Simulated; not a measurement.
**Phonons of Re-Zn stack of (111) layers**

Question: is the lattice of Re-Zn stack of (111) layers stable, and if so, what are its coupling constant and resistivity?

Method: DFT PBE, scalar-relativistic, plane waves, PAW; PAW set soft_1.

### 1. The starting structure

The cell holds 2 atoms: 1 Re and 1 Zn. Its edges and angles: a = 2.776 Å, b = 2.776 Å, c = 13.267 Å, α = 90.0°, β = 90.0°, γ = 120.0°. Vacuum lies along c.

### 2. Relaxation

Lattice constant and positions set the bands and the force constants, so the cell is relaxed first.

Contents of input.yaml:

```yaml
crystal:
  lattice:
    - [2.77596, 0.0, 0.0]
    - [-1.38798, 2.40405, 0.0]
    - [0.0, 0.0, 13.26656]
  atoms:
    - { symbol: Re, position: [0.0, 0.0, 0.4145762] }
    - { symbol: Zn, position: [0.33333333, 0.66666667, 0.5854238] }
  periodic: [true, true, false]
kpoints:
  mp_grid: { grid: [12, 12, 1] }
hamiltonian:
  xc: pbe
  pseudopotentials: { kind: paw, paw: { folder: soft_1 } }
scf:
  occupations: { method: gaussian, width: 0.1 }
output:
  forces: true
  stress: true
  eigenvalues: true
relax:
  adjacent_minimum: "off"
  f_tol: 0.005
  max_steps: 80
  cell: { stress_2d_tol: 0.02 }
```

The run is started by

```sh
$ dft run input.yaml --threads 4 --pin off --max-ram 12288MiB --backend cpu --events-out ev --progress --plain --runs-dir out
```

Numbers of over 12 decimals in the logs are rounded to 6 here.

Output:

```text
Warning: crystal.periodic: the lattice vector that does not repeat stood 0.000° off the slab's normal, 13.267 Å along it as the deck builds it. The run solves the slab on a vector along the normal, 28.333 Å long, with every atom where it was (on the deck's vector they left 11.00 Å outside them, and the widest stretch free of ions among them is 2.27 Å). A fractional position that the run reports is one of the run's ce [...]
crystal.periodic: the lattice vector that does not repeat stood 0.000° off the slab's normal, 13.267 Å along it as the deck builds it. The run solves the slab on a vector along the normal, 28.333 Å long, with every atom where it was (on the deck's vector they left 11.00 Å outside them, and the widest stretch free of ions among them is 2.27 Å). A fractional position that the run reports is one of the run's cell, which [...]
Engine: dft, aarch64-unknown-linux-gnu
Pseudopotentials: kind: paw
Pseudopotential: Re, paw, valence charge 15, recommended cutoff 420 eV (normal), soft_1/Re.paw
Pseudopotential: Zn, paw, valence charge 12, recommended cutoff 420 eV (normal), soft_1/Zn.paw
Functional definition: PBE
  parameter kappa = 0.804
  parameter beta = 0.066725
  exchange = pbe_x(kappa = kappa, mu = beta*pi^2/3)
  correlation = pbe_c(beta = beta)
Crystal: 2 atoms, lattice volume = 189.082 Å³
Basis set: ecut = 420 eV, 3707 PW (Γ), exchange–correlation on 40×40×384 points (8 copies of the dense FFT grid, shifted against one another)
Bands: 18, of which v1, the nominal top of the filled ones, is band 14 counted from 1 (13 counted from 0)
Symmetry: 6 space group operations
Space group: P3m1 (ITA 156), of the structure as read, at distance tolerance 5.7e-5 Å
k-points: 19 of 144 (time reversal used)
Non-local potential: Re, projectors of the file, l = 0: 3, l = 1: 2, l = 2: 2, l = 3: 1
Non-local potential: Zn, projectors of the file, l = 0: 2, l = 1: 2, l = 2: 3, l = 3: 1
PAW form: soft (Blöchl's): semilocal exchange-correlation on the pseudo side does not see the compensation charge
PAW one-centre angular grid: Re, 590 points (default); XC on 64 Gauss nodes
PAW one-centre angular grid: Zn, 590 points (default); XC on 64 Gauss nodes
Initial density: superposition of atomic densities (neutral atoms: chi_scale 0, normalization atom)
Initial wavefunctions: pseudopotential atomic-orbital guess
Functional: x = pbe(κ = 0.804, μ = 0.219515), c = pbe(β = 0.066725)
SCF iter   1: F=—  HF=-14187.310845 eV  |F-HF|=—  |Δ(HF+E_count)|=         —  Δρ=2.79e-2  dr2=9.75e0  ethr=3.10e-3  ⟨swp⟩=14.9  Hψ=3521  notcnv=0
preconditioner: auto → LDOS  [metal: Δε(μ)=0.039 eV  Ē_g=7.480 eV  σ=0.100 eV  W_gap=0.21  n_scr=16 (ndim 8)  ℏωp=11.8 eV  f_vac=0.760  D(μ)=3.74/eV (n_scr^D=16)  β→1.0]
SCF iter   2: F=—  HF=-14186.649796 eV  |F-HF|=—  |Δ(HF+E_count)|=   6.61e-1  Δρ=2.50e-2  dr2=3.86e0  ethr=3.10e-3  ⟨swp⟩=4.5  Hψ=1140  notcnv=0  defer=4
SCF iter   3: F=—  HF=-14186.487882 eV  |F-HF|=—  |Δ(HF+E_count)|=   1.62e-1  Δρ=2.06e-2  dr2=4.68e-1  ethr=3.10e-3  ⟨swp⟩=3.7  Hψ=1017  notcnv=0  defer=3
SCF iter   4: F=—  HF=-14186.310174 eV  |F-HF|=—  |Δ(HF+E_count)|=   1.78e-1  Δρ=5.08e-3  dr2=6.05e-2  ethr=1.73e-3  ⟨swp⟩=2.9  Hψ=849  notcnv=0  defer=4
SCF iter   5: F=—  HF=-14186.303953 eV  |F-HF|=—  |Δ(HF+E_count)|=   6.22e-3  Δρ=1.37e-3  dr2=8.89e-3  ethr=2.24e-4  ⟨swp⟩=2.8  Hψ=936  notcnv=0  defer=4
SCF iter   6: F=—  HF=-14186.304625 eV  |F-HF|=—  |Δ(HF+E_count)|=   6.72e-4  Δρ=3.32e-4  dr2=4.05e-4  ethr=3.29e-5  ⟨swp⟩=3.0  Hψ=675  notcnv=0  defer=4
SCF iter   7: F=—  HF=-14186.304727 eV  |F-HF|=—  |Δ(HF+E_count)|=   1.02e-4  Δρ=1.26e-4  dr2=9.17e-5  ethr=1.50e-6  ⟨swp⟩=3.9  Hψ=819  notcnv=0  defer=4
SCF iter   8: F=—  HF=-14186.304822 eV  |F-HF|=—  |Δ(HF+E_count)|=   9.51e-5  Δρ=5.50e-5  dr2=1.11e-5  ethr=3.40e-7  ⟨swp⟩=2.7  Hψ=584  notcnv=0  defer=4
SCF iter   9: F=—  HF=-14186.304823 eV  |F-HF|=—  |Δ(HF+E_count)|=   1.04e-6  Δρ=1.78e-5  dr2=8.18e-7  ethr=4.11e-8  ⟨swp⟩=3.4  Hψ=703  notcnv=0  defer=4
SCF iter  10: F=-14186.304824 eV  HF=-14186.304824 eV  |F-HF|=9.01e-8  |Δ(HF+E_count)|=   6.61e-7  Δρ=4.92e-6  dr2=6.11e-8  ethr=3.70e-10  ⟨swp⟩=13.6  Hψ=3019  notcnv=0
SCF 1 converged in 10 iterations: F = -14186.304824 eV  dr2 = 6.11e-8
  greatest PAW one-centre occupation: 1.000 electrons in one spin orbital (limit 2), on the Re atom at site 0 (counted from 0), in its partial waves of l = 0
relax step   1: F+E_penalty+E_count = -14186.30482412 eV  Δ(F+E_penalty+E_count) = +0.000e0 eV  max|allowed force component| = 3.049e-1 eV/Å  Δτ_max = 0.0000 Å  P = -11.997 N/m  Ω = 189.082 Å³  fix = [c, alpha, beta]  reactions: c -0.000 N/m  (10 SCF iters, dr2 threshold 1.00e-7 eV, accepted)
Crystal: 2 atoms, lattice volume = 171.087 Å³
Basis set: ecut = 420 eV, 3425 PW (Γ), exchange–correlation on 40×40×384 points (8 copies of the dense FFT grid, shifted against one another)
Initial density: handed on by an earlier stage of this run
Initial wavefunctions: those handed on with the density
iter 1 solved again at ethr=3.27e-4 eV; its pass at ethr=3.10e-3 eV (dr2=8.82e-2 eV) is discarded
SCF iter   1: F=—  HF=-14186.575040 eV  |F-HF|=—  |Δ(HF+E_count)|=         —  Δρ=5.21e-3  dr2=9.17e-2  ethr=3.27e-4  ⟨swp⟩=1.8  Hψ=3392  notcnv=0
preconditioner: auto → LDOS  [metal: Δε(μ)=0.098 eV  Ē_g=8.814 eV  σ=0.100 eV  W_gap=0.44  n_scr=18 (ndim 8)  ℏωp=12.4 eV  f_vac=0.760  D(μ)=3.02/eV (n_scr^D=16)  β→1.0]
SCF iter   2: F=—  HF=-14186.574903 eV  |F-HF|=—  |Δ(HF+E_count)|=   1.37e-4  Δρ=6.54e-3  dr2=4.09e-2  ethr=3.27e-4  ⟨swp⟩=3.2  Hψ=838  notcnv=0
SCF iter   3: F=—  HF=-14186.561833 eV  |F-HF|=—  |Δ(HF+E_count)|=   1.31e-2  Δρ=1.07e-3  dr2=1.65e-3  ethr=1.51e-4  ⟨swp⟩=2.4  Hψ=789  notcnv=0  defer=4
SCF iter   4: F=—  HF=-14186.562016 eV  |F-HF|=—  |Δ(HF+E_count)|=   1.82e-4  Δρ=5.56e-4  dr2=4.17e-4  ethr=6.09e-6  ⟨swp⟩=4.3  Hψ=976  notcnv=0  defer=4
SCF iter   5: F=—  HF=-14186.562042 eV  |F-HF|=—  |Δ(HF+E_count)|=   2.58e-5  Δρ=1.19e-4  dr2=2.56e-5  ethr=1.54e-6  ⟨swp⟩=2.5  Hψ=563  notcnv=0  defer=4
SCF iter   6: F=—  HF=-14186.562162 eV  |F-HF|=—  |Δ(HF+E_count)|=   1.20e-4  Δρ=3.13e-5  dr2=3.24e-6  ethr=9.49e-8  ⟨swp⟩=4.0  Hψ=825  notcnv=0  defer=4
SCF iter   7: F=—  HF=-14186.562163 eV  |F-HF|=—  |Δ(HF+E_count)|=   1.20e-6  Δρ=9.06e-6  dr2=3.46e-7  ethr=1.20e-8  ⟨swp⟩=3.9  Hψ=724  notcnv=0  defer=4
SCF iter   8: F=-14186.562163 eV  HF=-14186.562163 eV  |F-HF|=7.28e-8  |Δ(HF+E_count)|=   1.03e-7  Δρ=4.22e-6  dr2=4.18e-8  ethr=7.41e-10  ⟨swp⟩=14.7  Hψ=2570  notcnv=0
SCF 2 converged in 8 iterations: F = -14186.562163 eV  dr2 = 4.18e-8
[...]
SCF iter   4: F=—  HF=-14186.588392 eV  |F-HF|=—  |Δ(HF+E_count)|=   1.18e-4  Δρ=1.70e-4  dr2=8.21e-5  ethr=2.78e-6  ⟨swp⟩=3.2  Hψ=702  notcnv=0
SCF iter   5: F=—  HF=-14186.588492 eV  |F-HF|=—  |Δ(HF+E_count)|=   1.00e-4  Δρ=7.13e-5  dr2=1.52e-5  ethr=3.04e-7  ⟨swp⟩=3.4  Hψ=724  notcnv=0
SCF iter   6: F=—  HF=-14186.588500 eV  |F-HF|=—  |Δ(HF+E_count)|=   7.55e-6  Δρ=4.42e-5  dr2=2.58e-6  ethr=5.63e-8  ⟨swp⟩=3.2  Hψ=688  notcnv=0
SCF iter   7: F=—  HF=-14186.588503 eV  |F-HF|=—  |Δ(HF+E_count)|=   2.98e-6  Δρ=1.50e-5  dr2=2.94e-7  ethr=9.55e-9  ⟨swp⟩=3.5  Hψ=713  notcnv=0
SCF iter   8: F=-14186.588504 eV  HF=-14186.588504 eV  |F-HF|=9.83e-8  |Δ(HF+E_count)|=   8.69e-7  Δρ=2.95e-6  dr2=1.23e-8  ethr=7.41e-10  ⟨swp⟩=12.9  Hψ=2362  notcnv=0
SCF 3 converged in 8 iterations: F = -14186.588504 eV  dr2 = 1.23e-8
relax step   3: F+E_penalty+E_count = -14186.58850377 eV  Δ(F+E_penalty+E_count) = -2.634e-2 eV  max|allowed force component| = 1.687e-1 eV/Å  Δτ_max = 0.0362 Å  P = -0.010 N/m  Ω = 170.128 Å³  energy of the carried Pulay correction = +2.139e-3 eV  fix = [c, alpha, beta]  reactions: c -0.000 N/m  (8 SCF iters, dr2 threshold 2.00e-7 eV, accepted)
[...]
relax step   4: F+E_penalty+E_count = -14186.59144104 eV  Δ(F+E_penalty+E_count) = -2.937e-3 eV  max|allowed force component| = 1.957e-2 eV/Å  Δτ_max = 0.0161 Å  P = +0.152 N/m  Ω = 169.511 Å³  energy of the carried Pulay correction = +2.213e-3 eV  fix = [c, alpha, beta]  reactions: c +0.000 N/m  (7 SCF iters, dr2 threshold 2.00e-7 eV, accepted)
[...]
relax step   5: F+E_penalty+E_count = -14186.59146932 eV  Δ(F+E_penalty+E_count) = -2.828e-5 eV  max|allowed force component| = 1.698e-3 eV/Å  Δτ_max = 0.0017 Å  P = -0.056 N/m  Ω = 169.687 Å³  energy of the carried Pulay correction = +2.192e-3 eV  fix = [c, alpha, beta]  reactions: c -0.000 N/m  (6 SCF iters, dr2 threshold 3.82e-8 eV, accepted)
[...]
relax step   6: F+E_penalty+E_count = -14186.59148001 eV  Δ(F+E_penalty+E_count) = -1.069e-5 eV  max|allowed force component| = 2.174e-4 eV/Å  Δτ_max = 0.0000 Å  P = -0.001 N/m  Ω = 169.628 Å³  energy of the carried Pulay correction = +2.199e-3 eV  fix = [c, alpha, beta]  reactions: c -0.000 N/m  (5 SCF iters, dr2 threshold 5.24e-9 eV, accepted)
Basis set: ecut = 420 eV, 3425 PW (Γ), exchange–correlation on 36×36×384 points (8 copies of the dense FFT grid, shifted against one another)
Initial wavefunctions: pseudopotential atomic-orbital guess (no wavefunctions were taken with the density)
iter 1 solved again at ethr=3.80e-6 eV; its pass at ethr=3.10e-3 eV (dr2=1.03e-3 eV) is discarded
SCF iter   1: F=—  HF=-14186.589180 eV  |F-HF|=—  |Δ(HF+E_count)|=         —  Δρ=1.65e-4  dr2=1.32e-5  ethr=3.80e-6  ⟨swp⟩=5.2  Hψ=4928  notcnv=0
eigensolver tolerance schedule: the retry pair's looser diagonalisation over-reported the residual by 76.65 of it (diagonalisation noise at 0.10 of the residual, at the tolerance the schedule requests for it); recorded, not acted on — ethr = c·dr2/N_el stays at c = 1.0e-1
preconditioner: auto → LDOS  [metal: Δε(μ)=0.050 eV  Ē_g=8.854 eV  σ=0.100 eV  W_gap=0.28  n_scr=18 (ndim 8)  ℏωp=12.4 eV  f_vac=0.759  D(μ)=2.53/eV (n_scr^D=14)  β→1.0]
SCF iter   2: F=—  HF=-14186.589202 eV  |F-HF|=—  |Δ(HF+E_count)|=   2.21e-5  Δρ=2.30e-4  dr2=7.32e-5  ethr=4.90e-8  ⟨swp⟩=4.3  Hψ=957  notcnv=0
SCF iter   3: F=—  HF=-14186.589201 eV  |F-HF|=—  |Δ(HF+E_count)|=   4.38e-7  Δρ=2.52e-4  dr2=5.41e-5  ethr=4.90e-8  ⟨swp⟩=4.0  Hψ=743  notcnv=0
SCF iter   4: F=—  HF=-14186.589179 eV  |F-HF|=—  |Δ(HF+E_count)|=   2.25e-5  Δρ=6.40e-5  dr2=4.48e-6  ethr=4.90e-8  ⟨swp⟩=2.8  Hψ=615  notcnv=0
SCF iter   5: F=—  HF=-14186.589180 eV  |F-HF|=—  |Δ(HF+E_count)|=   1.25e-6  Δρ=1.63e-5  dr2=4.64e-7  ethr=1.66e-8  ⟨swp⟩=2.9  Hψ=579  notcnv=0
SCF iter   6: F=—  HF=-14186.589179 eV  |F-HF|=—  |Δ(HF+E_count)|=   1.44e-6  Δρ=2.39e-6  dr2=1.71e-8  ethr=1.72e-9  ⟨swp⟩=3.1  Hψ=626  notcnv=0
SCF iter   7: F=—  HF=-14186.589179 eV  |F-HF|=—  |Δ(HF+E_count)|=   3.21e-8  Δρ=6.16e-7  dr2=4.40e-10  ethr=6.33e-11  ⟨swp⟩=3.8  Hψ=793  notcnv=0
SCF iter   8: F=—  HF=-14186.589179 eV  |F-HF|=—  |Δ(HF+E_count)|=   6.52e-9  Δρ=1.09e-7  dr2=2.34e-11  ethr=1.63e-12  ⟨swp⟩=3.5  Hψ=803  notcnv=0
SCF iter   9: F=-14186.589179 eV  HF=-14186.589179 eV  |F-HF|=1.56e-10  |Δ(HF+E_count)|=  6.69e-10  Δρ=2.93e-8  dr2=7.92e-13  ethr=1.00e-12  ⟨swp⟩=13.7  Hψ=3184  notcnv=0
SCF 7 converged in 9 iterations: F = -14186.589179 eV  dr2 = 7.92e-13
relax step   7: F+E_penalty+E_count = -14186.58917885 eV  Δ(F+E_penalty+E_count) = +2.301e-3 eV  max|allowed force component| = 3.862e-4 eV/Å  Δτ_max = 0.0000 Å  P = +0.001 N/m  Ω = 169.628 Å³  fix = [c, alpha, beta]  reactions: c +0.000 N/m  stress off target by 6.52e-4 N/m on what of the cell is left free  SCF on the basis re-selected at this cell (its energy is not comparable with the rows above)  (9 SCF iters)
basis re-selected at this cell: Δ(F+E_penalty+E_count) = +2.301e-3 eV, ΔP = +0.002 N/m vs the last step (what re-selecting the basis moved, of the pressure what is left beyond the Pulay correction that the steps carried, after the strain that the cell walked since its last selection, with what the two solves' SCF thresholds leave and, on support functions, any second-order correction that the steps lacked; it is no measure of the basis error at this ecutwfc). The dense FFT grid was sized anew with the basis: this SCF ran on 18×18×192 points, the steps before it on 20×20×192, so part of this shift can come from that change (see relax.cell in the input reference). [rest of the remark cut]
SCF converged after 9 iterations
Free energy (F): -14186.589179 eV
Harris-Foulkes:  -14186.589179 eV  (|F-HF|=1.56e-10)
Internal energy: -14186.576549 eV  (E = F + TS)
E sigma→0 (E₀):  -14186.582864 eV
Entropy (-TS):   -0.012630 eV (-6.315 meV/atom)
Fermi energy:    -5.221031 eV
--- Per-component energies (eV) ---
  E_band       = -651.044227
  E_kinetic    = 667.930879
  E_local      = -64963.913770  (includes V_loc(G=0)·N_el)
  E_nonlocal   = 898.870618
  E_hartree    = 31826.989478
  E_xc         = -433.163863
  E_vxc        = -338.668722  (∫ρ·V_xc dr)
  E_paw        = -10600.954369  (= ΣΔE_a)
  E_vpaw       = -569.241921  (= ΣTr[D̂ρ^β])
  E_aug_tail   = -0.000189  (compensation charges beyond the density's cutoff)
  E_ewald      = 28417.664668
  E_smearing   = -0.012630  (= −TS)
  E_closure    = -0.000000  (closes the sum)
  Σ components = -14186.589179   (vs F -14186.589179, Δ=0.00e0)
--- Forces (eV/Å), atoms counted from 1 ---
  atom   1  Re     0.00000000    -0.00000000    -0.00038620
  atom   2  Zn     0.00000000     0.00000000     0.00038629
  max |Σ_I F_I| component: 9.82e-8 eV/Å
--- 2D stress c σ (N/m, compression-positive) ---
        0.000652       0.000000       0.000000
        0.000000       0.000652      -0.000000
        0.000000      -0.000000       0.000000
  P = ½ c Tr σ = 0.0007 N/m
--- Band table (eV; the first three rows and the last of 19) ---
  k-point 0: bands = [... 10 lower, -11.3722, -7.5714, -6.3685, -6.3685, -5.6298, -2.6429, -2.6429, -1.0416]
  k-point 1: bands = [... 10 lower, -11.1732, -7.3802, -6.6467, -6.0661, -5.8273, -2.7449, -2.6576, -0.7990]
  k-point 2: bands = [... 10 lower, -10.5426, -7.2353, -6.8084, -6.3868, -5.1858, -3.0130, -2.4120, -0.1607]
  k-point 18: bands = [... 10 lower, -7.6201, -6.9875, -6.9794, -5.6009, -2.0380, -1.6823, -1.2711, 3.2300]
--- Relaxed structure (6 steps of the walk, 6 accepted, 1 SCFs on fresh bases) ---
  F+E_penalty+E_count = -14186.58917885 eV   max|allowed force component| = 3.862e-4 eV/Å   (the final SCF, on the basis selected at the relaxed cell)
  cell:  # Å, volume = 169.6282 Å³
    - [2.629278, 0, 0]
    - [-1.314639, 2.277022, 0]
    - [0, 0, 28.333119872512]
  atoms:
    - { symbol: Re, position: [-2.0614047332154936e-17, 1.8503717008154222e-17, 0.193002] }
    - { symbol: Zn, position: [0.333333, 0.666667, 0.275233] }
```

The job ended after 14 s (4 threads of Arm Neoverse V2, shared host; peak memory 0.48 GiB).

Relaxation path:

```tsv
step	energy less that of the first step (eV)	largest force component (eV/Å)	volume (Å³)
1	0.0000	0.3049	189.08
2	-0.2573	0.5603	171.09
3	-0.2837	0.1687	170.13
4	-0.2866	0.0196	169.51
5	-0.2866	0.0017	169.69
6	-0.2867	0.0002	169.63
7*	-0.2844	0.0004	169.63
```

Relaxation steps marked * repeat the geometry before them on a plane-wave basis chosen anew for their cell, so energy and pressure can jump there.

Forces are held to the 6 operations that the run works with; a distortion that breaks them can't arise in this run.

```tsv
cell as run	before	after	change
a (Å)	2.776	2.629	-5.3 %
b (Å)	2.776	2.629	-5.3 %
```

The atoms that moved most (Å, along periodic axes as changes of fractional coordinates times the final cell, across vacuum about the mean position):

```tsv
atom	dx	dy	dz	length
Re1	0.000	0.000	-0.032	0.032
Zn2	0.000	0.000	0.032	0.032
```

Final coordinates:

```cif
data_structure
_symmetry_space_group_name_H-M 'P 1'
_symmetry_Int_Tables_number 1
_cell_length_a 2.6293
_cell_length_b 2.6293
_cell_length_c 28.3331
_cell_angle_alpha 90.000
_cell_angle_beta 90.000
_cell_angle_gamma 120.000
_cell_volume 169.63
loop_
_atom_site_label
_atom_site_type_symbol
_atom_site_fract_x
_atom_site_fract_y
_atom_site_fract_z
_atom_site_occupancy
Re1 Re 0.00000 0.00000 0.19300 1
Zn2 Zn 0.33333 0.66667 0.27523 1
```

Numbers from this step:

- metallic on mesh: yes
- gap on the k-mesh: 0 eV

The relaxation ends with a largest force component of 3.9e-4 eV/Å.

### 3. Tight relaxation

Residual forces and stress shift phonon frequencies, so the cell is relaxed again, with tight thresholds and the mesh and smearing of this input.

input.yaml, the sections that differ from step 2:

```yaml
crystal:
  lattice:
    - [2.6292780313, 0.0, 0.0]
    - [-1.3146390156, 2.2770215687, 0.0]
    - [0.0, 0.0, 28.3331198725]
  atoms:
    - { symbol: Re, position: [0.0, 0.0, 0.193001707] }
    - { symbol: Zn, position: [0.3333333333, 0.6666666667, 0.2752333501] }
  periodic: [true, true, false]
scf:
  occupations: { method: methfessel_paxton, width: 0.2 }
relax:
  adjacent_minimum: "off"
  f_tol: 0.001
  max_steps: 60
  cell: { stress_2d_tol: 0.002 }
# kpoints, hamiltonian, output: as in step 2
```

Output:

```text
[the first part of the log is left out]
  E_hartree    = 31837.646272
  E_xc         = -433.164226
  E_vxc        = -338.669405  (∫ρ·V_xc dr)
  E_paw        = -10600.958052  (= ΣΔE_a)
  E_vpaw       = -569.246824  (= ΣTr[D̂ρ^β])
  E_aug_tail   = -0.000188  (compensation charges beyond the density's cutoff)
  E_ewald      = 28428.459267
  E_smearing   = -0.005755  (= −TS)
  E_closure    = -0.000000  (closes the sum)
  Σ components = -14186.586322   (vs F -14186.586322, Δ=0.00e0)
--- Forces (eV/Å), atoms counted from 1 ---
[...]
-0.000235      -0.000000       0.000000
       -0.000000      -0.000235       0.000000
        0.000000       0.000000      -0.000000
  P = ½ c Tr σ = -0.0002 N/m
--- Band table (eV; the first three rows and the last of 19) ---
[...]
--- Relaxed structure (4 steps of the walk, 4 accepted, 1 SCFs on fresh bases) ---
[...]
cell:  # Å, volume = 169.5184 Å³
    - [2.628427, -2.8858128835564456e-11, 0]
    - [-1.314213, 2.276284, 0]
    - [0, 0, 28.3331198725]
  atoms:
    - { symbol: Re, position: [0, -3.6980416209326e-17, 0.192943] }
    - { symbol: Zn, position: [0.333333, 0.666667, 0.275292] }
```

It took 11 s on 4 threads; peak memory 0.46 GiB.

Little changed from the start: no atom moved by 0.005 Å and no cell edge by 0.1 %.

[end of part 1 of 3]

[Logs are printed without paths, hosts, clocks, repeated set-up lines and the standing remarks that a program may print on its own settings, such as how far it seeks lower states.]

[Hosts, paths, dates, database ids (printed as entryN), source tags and the programs' standing remarks are cut or masked in the printed files.]
